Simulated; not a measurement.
# Two self-consistent states of TiO, rocksalt type

An SCF can end in more than one state. Here TiO, rocksalt type, a structure type of another compound, with these elements put in, is run from each state found earlier: which lies lowest, and what else changes?

All numbers below are computed with an electronic-structure code (DFT, r2SCAN, plane waves, PAW).

**1. Geometry**

Symmetry: Fm-3m, No. 225, cubic system. The conventional cell has a = 4.541 Å, b = 4.541 Å, c = 4.541 Å, α = 90.00°, β = 90.00°, γ = 90.00°. Ti (site symmetry m-3m) has 6 O at 2.27 Å as nearest neighbours. O (site symmetry m-3m) has 6 Ti at 2.27 Å as nearest neighbours.

The coordinates stand in the input below.

The states: A, Ti1 up, Ti2 up (collinear spin); B, Ti1 up, Ti2 down (collinear spin). Each run reads its own saved solution as saved_state.

**2. Run from state A**

File input.yaml:

```yaml
crystal:
  lattice:
    - [2.27037671, 2.27037671, 0.0]
    - [-2.27037671, 2.27037671, 0.0]
    - [0.0, 0.0, 4.54075343]
  atoms:
    - { symbol: Ti, position: [0.0, 0.0, 0.0], spin: 2.0 }
    - { symbol: Ti, position: [0.5, 0.5, 0.5], spin: 2.0 }
    - { symbol: O, position: [0.0, 0.0, 0.5] }
    - { symbol: O, position: [0.5, 0.5, 0.0] }
kpoints:
  mp_grid: { grid: [6, 6, 4], shift: [0.0, 0.0, 0.5] }
magnetization:
  spin_polarized: true
scf:
  occupations: { method: fermi_dirac }
  lower_state_search: "off"
  max_iter: 200
hamiltonian:
  pseudopotentials: { kind: paw }
  xc: r2scan
basis:
  ecutwfc: 500
  fft_grid_basis: typed
output:
  forces: true
  stress: true
  eigenvalues: true
  bader: true
  populations: true
  elf: true
  write_potential: true
  volumetric_format: npy
  dos:
    e_range: [-12, 8]
    de: 0.05
    projected: { site_lists: { O: [O], Ti: [Ti] } }
checkpoint:
  read: saved_state
```

Output (excerpt; [...] marks lines left out):

```text
Warning: RAYON_NUM_THREADS=1 ignored (pool sized by the plan → 1); use --threads N
[...]
Pseudopotentials: kind: paw
Pseudopotential: Ti, paw, valence charge 12, recommended cutoff 500 eV (meta_gga), Ti.paw
Pseudopotential: O, paw, valence charge 6, recommended cutoff 500 eV (meta_gga), O.paw
Functional definition: r2SCAN
[...]
scf.n_extra_bands: the run solves 28 bands and not the automatic 24, as the state that it takes up was solved on those
Crystal: 4 atoms, lattice volume = 46.812 Å³
Basis set: ecut = 500 eV, 1197 PW (Γ), exchange–correlation on 96×96×144 points (64 copies of the dense FFT grid, shifted against one another)
Bands: 28, of which v1, the nominal top of the filled ones, is band 18 counted from 1 (17 counted from 0)
Symmetry: 32 space group operations
Space group: Fm-3m (ITA 225), of the structure as read, at distance tolerance 3.6e-5 Å
Magnetic group: BNS 225.116 (UNI 1618), of the structure as read, at distance tolerance 3.6e-5 Å
k-points: 20 of 144
[...]
Starting moments: Σ|m| = 4 μB on 2 of 4 sites; this step starts from the density that it was given
[...]
SCF iter   1: F=-6149.853740 eV  HF=-6149.780309 eV  |F-HF|=7.34e-2  |Δ(HF+E_count)|=         —  Δρ=3.72e-3 (↑3.72e-3 ↓2.68e-3)  dr2=7.73e-4  dr2_τ=2.14e-3  dr2_m=2.17e-3  M=2.071 μB ∫|m|=2.075 μB  β_m=0.30  ethr=2.14e-6  ⟨swp⟩=1.9  Hψ=5975  notcnv=0
[...]
SCF converged after 16 iterations
Magnetization: 2.0637 μB (19.0318 up, 16.9682 down)
Absolute magnetization: 2.0648 μB (∫|ρ↑−ρ↓|, with the PAW one-centre terms)
Spin contamination: 0.0047 ħ² per cell (⟨S²⟩ above its minimum at these occupations)
Per-site moments (μB) at R_I (Å): [(0.7388969232516017, 0.9365303928750001), (0.7388969232516017, 0.9365303928750001), (0.05208178151280045, 0.9365303928750001), (0.0520817815128004, 0.9365303928750001)]
Free energy (F): -6149.857729 eV
[...]
E sigma→0 (E₀):  -6149.793667 eV
Entropy (-TS):   -0.128124 eV (-32.031 meV/atom)
Fermi energy:    14.331401 eV
[...]
--- Forces (eV/Å), atoms counted from 1 ---
  atom   1  Ti    -0.00000000    -0.00000000     0.00000000
  atom   2  Ti    -0.00000000    -0.00000000     0.00000000
  atom   3  O      0.00000000     0.00000000     0.00000000
  atom   4  O     -0.00000000     0.00000000     0.00000000
[...]
--- Stress (GPa, compression-positive) ---
      -26.039056       0.000000       0.000000
        0.000000     -26.039056       0.000000
        0.000000       0.000000     -26.671754
  P = ⅓ Tr σ = -26.2500 GPa (-262.500 kbar)
--- Band table (eV; the first three rows and the last of 40) ---
[...]
--- Löwdin populations: 4 sites ---
  site symbol       q [e]    m [muB]
     0     Ti     11.0887     0.9901
     1     Ti     11.0887     0.9901
     2      O      6.8342     0.0404
     3      O      6.8342     0.0404
  spilling = 0.004283 (of n_electrons = 36.000000)
--- Bader charges: 4 sites ---
  site symbol  charge [e]  shift [e]    m [muB]
     0     Ti      1.5715     0.0010     0.9007
     1     Ti      1.5715     0.0010     0.9007
     2      O     -1.5715     0.0010     0.1311
     3      O     -1.5715     0.0010     0.1311
  estimated error of the sums over rays = 3.8e-4 e
```

It took 50 s on 1 thread of an x86-64 CPU, shared host; peak memory 0.53 GiB.

**3. State A: levels and charges**

Counts of states in windows (eV from the Fermi level; tetrahedra), total and projected:

```
from    to  total    up  down   O p  Ti d
-8.0  -7.0   3.25  1.65  1.60  2.56  0.37
-7.0  -6.0   6.88  3.24  3.64  5.76  0.98
-6.0  -5.0   0.52  0.19  0.34  0.47  0.04
-5.0  -4.0   0.00  0.00  0.00  0.00  0.00
-4.0  -3.0   0.00  0.00  0.00  0.00  0.00
-3.0  -2.0   0.24  0.24  0.00  0.01  0.22
-2.0  -1.0   1.13  0.97  0.16  0.08  1.03
-1.0   0.0   2.41  1.67  0.74  0.17  2.20
 0.0   1.0   4.71  3.25  1.46  0.27  4.31
 1.0   2.0   6.05  2.16  3.89  0.32  5.22
 2.0   3.0   4.75  1.78  2.98  0.49  3.99
```

Gathered by element (positive charge: electrons given up): Löwdin charges also hold the electrons that the projection spills.

```
element  atoms  Bader charge (e)  Bader volume (Å³)  Löwdin charge (e)  Bader moment, size (μB)
     Ti      2             +1.57               10.5              +0.91                     0.90
      O      2             -1.57               12.9              -0.83                     0.13
```

The Löwdin projection spills 0.4 % of the electrons and depends on the orbitals chosen; where it disagrees with Bader's partition, neither is an observable.

The main site moments: Ti1 up, Ti2 up.

**4. State B: the run**

Changes to input.yaml since step 2:

```diff
@@ -5,2 +5,3 @@
     - [0.0, 0.0, 4.54075343]
+  symmetry: { detect: false, time_reversal: true }
   atoms:
@@ -12,2 +13,10 @@
   mp_grid: { grid: [6, 6, 4], shift: [0.0, 0.0, 0.5] }
+  band_path:
+    path:
+      - [0.75, 0.0, 0.0]
+      - [0.0, 0.0, 0.0]
+      - [0.5, 0.0, 0.5]
+      - [0.75, 0.25, 0.0]
+      - [0.5, 0.5, 0.0]
+    npoints: 13
 magnetization:
```

Output (excerpt; [...] marks lines left out):

```text
Warning: RAYON_NUM_THREADS=1 ignored (pool sized by the plan → 1); use --threads N
[...]
Pseudopotentials: kind: paw
Pseudopotential: Ti, paw, valence charge 12, recommended cutoff 500 eV (meta_gga), Ti.paw
Pseudopotential: O, paw, valence charge 6, recommended cutoff 500 eV (meta_gga), O.paw
Functional definition: r2SCAN
[...]
scf.n_extra_bands: the run solves 28 bands and not the automatic 24, as the state that it takes up was solved on those
Crystal: 4 atoms, lattice volume = 46.812 Å³
Basis set: ecut = 500 eV, 1197 PW (Γ), exchange–correlation on 96×96×144 points (64 copies of the dense FFT grid, shifted against one another)
Bands: 28, of which v1, the nominal top of the filled ones, is band 18 counted from 1 (17 counted from 0)
Symmetry: 1 space group operations
k-points: 72 of 144 (time reversal used)
[...]
Starting moments: Σ|m| = 4 μB on 2 of 4 sites; this step starts from the density that it was given
[...]
WARN: the starting moments were not kept: 1 of 2 ended reversed and 1 kept their direction, counting a site from 0.1 of the cell's largest site moment. The largest reversed, site 1 (counted from 0, in the order of the report's site_moments_mub), started with +2.0 μB and closes at -1.1e0 [...]
E sigma→0 (E₀):  -6150.093262 eV
Entropy (-TS):   -0.128242 eV (-32.061 meV/atom)
Fermi energy:    14.008646 eV
[...]
--- Forces (eV/Å), atoms counted from 1 ---
  atom   1  Ti    -0.00000001     0.00000000     0.00000001
  atom   2  Ti    -0.00000003    -0.00000007    -0.00000002
  atom   3  O     -0.00000003    -0.00000002     0.00000000
  atom   4  O      0.00000001     0.00000001    -0.00000001
[...]
--- Stress (GPa, compression-positive) ---
      -23.697762      -0.000000       0.000088
       -0.000000     -23.697533       0.000232
        0.000040       0.000078     -20.126955
  P = ⅓ Tr σ = -22.5074 GPa (-225.074 kbar)
--- Band table (eV; the first three rows and the last of 144) ---
[...]
--- Löwdin populations: 4 sites ---
  site symbol       q [e]    m [muB]
     0     Ti     11.0781     1.5117
     1     Ti     11.0781    -1.5117
     2      O      6.8464     0.0067
     3      O      6.8464    -0.0067
  spilling = 0.004198 (of n_electrons = 36.000000)
--- Bader charges: 4 sites ---
  site symbol  charge [e]  shift [e]    m [muB]
     0     Ti      1.5547     0.0011     1.3474
     1     Ti      1.5547     0.0011    -1.3474
     2      O     -1.5547     0.0011    -0.0395
     3      O     -1.5547     0.0011     0.0395
  estimated error of the sums over rays = 3.5e-4 e
```

It took 93 s on 1 thread of an x86-64 CPU, shared host; peak memory 0.64 GiB.

**5. State B: levels and charges**

Counts of states in windows (eV from the Fermi level; tetrahedra), total and projected:

```
from    to  total    up  down   O p  Ti d
-8.0  -7.0   3.38  1.69  1.69  2.56  0.39
-7.0  -6.0   6.36  3.18  3.18  5.25  0.94
-6.0  -5.0   1.97  0.98  0.98  1.75  0.19
-5.0  -4.0   0.00  0.00  0.00  0.00  0.00
-4.0  -3.0   0.00  0.00  0.00  0.00  0.00
-3.0  -2.0   0.02  0.01  0.01  0.00  0.02
-2.0  -1.0   0.96  0.48  0.48  0.06  0.89
-1.0   0.0   3.04  1.52  1.52  0.24  2.77
 0.0   1.0   2.22  1.11  1.11  0.15  2.04
 1.0   2.0   3.41  1.71  1.71  0.15  2.88
 2.0   3.0   7.60  3.80  3.80  0.47  6.68
 3.0   4.0   3.24  1.62  1.62  0.47  2.44
```

By element, from the tables in the log (a charge is positive for electrons lost): Löwdin charges also hold the electrons that the projection spills.

```
element  atoms  Bader charge (e)  Bader volume (Å³)  Löwdin charge (e)  Bader moment, size (μB)
     Ti      2             +1.55               10.6              +0.92                     1.35
      O      2             -1.55               12.9              -0.85                     0.04
```

The Löwdin projection spills 0.4 % of the electrons and depends on the orbitals chosen; where it disagrees with Bader's partition, neither is an observable.

The main site moments: Ti1 up, Ti2 down.

**6. Comparison**

```
state  free energy (meV/atom)  largest site moment (μB)  size of the net moment (μB/cell)  gap (eV)  pressure (GPa)  largest force (eV/Å)  SCF cycles
    A                    74.9                      0.74                              2.06     metal           -26.2                  0.00          16
    B                     0.0                      1.11                              0.00     metal           -22.5                  0.00          12
```

State B lies lowest, 74.9 meV per atom under state A. At the same volume their pressures differ by 3.7 GPa. Every run converged, so convergence alone does not show that a state is the lowest.

Keep in mind: the k mesh is coarse for a cell without a gap.
